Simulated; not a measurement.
An input:

```yaml
crystal:
  lattice:
    - [2.9932777025, 0.0, 0.0]
    - [-1.4966388513, 2.5922545309, 0.0]
    - [0.0, 0.0, 5.3096156839]
  atoms:
    - { symbol: Ta, position: [0.3333333333, 0.6666666667, 0.25] }
    - { symbol: Ta, position: [0.6666666667, 0.3333333333, 0.75] }
hamiltonian:
  xc: rpbe
  pseudopotentials:
    kind: paw
    paw:
      Ta: "pseudopotentials/Ta.paw"
basis:
  ecutwfc: 420
  fft_grid_basis: typed
kpoints:
  mp_grid: { grid: [14, 14, 7], shift: [0, 0, 0] }
magnetization:
  spin_polarized: false
scf:
  occupations: { method: fermi_dirac, width: 0.1 }
  lower_state_search: "off"
output:
  stress: true
  write_density: true
  write_potential: true
  elf: true
  volumetric_format: npy
```

Output

```
Engine: dft, aarch64-unknown-linux-gnu
Pseudopotentials: kind: paw
Pseudopotential: Ta, paw, valence charge 13, recommended cutoff 420 eV (normal) 
Functional definition: RPBE
  parameter kappa = 0.804
  parameter beta = 0.06672455060314922
  exchange = rpbe_x(kappa = kappa, mu = beta*pi^2/3)
  correlation = pbe_c(beta = beta)
Crystal: 2 atoms, lattice volume = 41.199 Å³
Basis set: ecut = 420 eV, 785 PW (Γ)
Bands: 17, of which v1, the nominal top of the filled ones, is band 13 counted from 1 (12 counted from 0)
Symmetry: 24 space group operations
Space group: P63/mmc (ITA 194), of the structure as read, at distance tolerance 3.5e-5 Å
k-points: 96 of 1372
Non-local potential: Ta, projectors of the file, l = 0: 3, l = 1: 2, l = 2: 2, l = 3: 1
PAW form: soft (Blöchl's): semilocal exchange-correlation on the pseudo side does not see the compensation charge
PAW frozen core: Ta, regenerated for the run's functional, and the local potential with it (the file was generated under x = pbe(κ = 0.804, μ = 0.2195149727645171), c = pbe(β = 0.06672455060314922))
PAW one-centre angular grid: Ta, 590 points (default); XC on 64 Gauss nodes
Initial density: superposition of atomic densities (neutral atoms: chi_scale 0, normalization atom), corrected by the library's trained network
Initial wavefunctions: pseudopotential atomic-orbital guess
Functional: x = rpbe, c = pbe(β = 0.06672455060314922)
SCF iter   1: F=—  HF=-19888.988791 eV  |F-HF|=—  |Δ(HF+E_count)|=         —  Δρ=5.43e-3  dr2=6.69e-3  ethr=1.77e-3  ⟨swp⟩=5.1  Hψ=7324  notcnv=0
SCF iter   2: F=—  HF=-19888.989257 eV  |F-HF|=—  |Δ(HF+E_count)|=   4.66e-4  Δρ=3.32e-3  dr2=2.89e-3  ethr=2.57e-5  ⟨swp⟩=1.5  Hψ=2586  notcnv=0
SCF iter   3: F=—  HF=-19888.989143 eV  |F-HF|=—  |Δ(HF+E_count)|=   1.15e-4  Δρ=4.23e-4  dr2=4.01e-5  ethr=1.11e-5  ⟨swp⟩=2.0  Hψ=2103  notcnv=0
SCF iter   4: F=—  HF=-19888.989140 eV  |F-HF|=—  |Δ(HF+E_count)|=   2.45e-6  Δρ=8.83e-5  dr2=2.75e-6  ethr=1.54e-7  ⟨swp⟩=2.5  Hψ=2811  notcnv=0
SCF iter   5: F=—  HF=-19888.989140 eV  |F-HF|=—  |Δ(HF+E_count)|=   1.97e-7  Δρ=2.46e-5  dr2=1.21e-7  ethr=1.06e-8  ⟨swp⟩=2.0  Hψ=2069  notcnv=0
SCF iter   6: F=-19888.989140 eV  HF=-19888.989140 eV  |F-HF|=5.64e-10  |Δ(HF+E_count)|=   2.24e-8  Δρ=3.89e-6  dr2=4.26e-9  ethr=3.85e-10  ⟨swp⟩=7.8  Hψ=9370  notcnv=0
SCF 1 converged in 6 iterations: F = -19888.989140 eV  dr2 = 4.26e-9
SCF converged after 6 iterations
Free energy (F): -19888.989140 eV
Harris-Foulkes:  -19888.989140 eV  (|F-HF|=5.64e-10)
Internal energy: -19888.893152 eV  (E = F + TS)
E sigma→0 (E₀):  -19888.941146 eV
Entropy (-TS):   -0.095988 eV (-47.994 meV/atom)
Fermi energy:    16.451728 eV
--- Per-component energies (eV) ---
  E_band       = -276.302666
  E_kinetic    = 724.311687
  E_local      = -1252.932703  (includes V_loc(G=0)·N_el)
  E_nonlocal   = 25.612181
  E_hartree    = 426.458948
  E_xc         = -434.612907
  E_vxc        = -403.838646  (∫ρ·V_xc dr)
  E_paw        = -16816.344927  (= ΣΔE_a)
  E_vpaw       = -222.371586  (= ΣTr[D̂ρ^β])
  E_aug_tail   = 0.000295  (compensation charges beyond the density's cutoff)
  E_ewald      = -2561.330073
  E_core_change = -0.055653  (= ΣΔE_core)
  E_smearing   = -0.095988  (= −TS)
  E_closure    = -0.000000  (closes the sum)
  Σ components = -19888.989140   (vs F -19888.989140, Δ=0.00e0)
--- Stress (GPa, compression-positive) ---
      -12.110235       0.000000       0.000000
        0.000000     -12.110235       0.000000
        0.000000       0.000000     -11.439548
  P = ⅓ Tr σ = -11.8867 GPa (-118.867 kbar)
--- Band table (eV; the first three rows and the last of 96) ---
  k-point 0: bands = ["-51.3788", "-51.3402", "-18.1574", "-17.5658", "-17.4710", "-17.4710", "-17.4094", "-17.4094", "8.6799", "11.8920", "16.0633", "16.1333", "17.0729", "17.0729", "17.5722", "17.5722", "19.1603"]
  k-point 1: bands = ["-51.3769", "-51.3421", "-18.1293", "-17.5963", "-17.4680", "-17.4680", "-17.4125", "-17.4125", "8.8386", "11.7791", "15.9128", "15.9768", "17.0507", "17.0507", "17.5073", "17.5073", "19.3138"]
  k-point 2: bands = ["-51.3716", "-51.3475", "-18.0500", "-17.6813", "-17.4595", "-17.4595", "-17.4211", "-17.4211", "9.2930", "11.3972", "15.5414", "15.7581", "17.0272", "17.0272", "17.3508", "17.3508", "19.7056"]
  k-point 95: bands = ["-51.2983", "-51.2976", "-18.0626", "-18.0530", "-17.9365", "-17.9093", "-17.6704", "-17.6614", "14.0259", "14.2101", "14.8717", "14.8903", "15.7487", "15.8163", "17.7373", "18.2230", "20.9867"]
```

Time and hardware: the RPBE equation of state behind this (2 atoms in its input) took 2.3 s of wall time on 2 threads of Arm Neoverse V1. The host was shared with other jobs. The program was a development build.
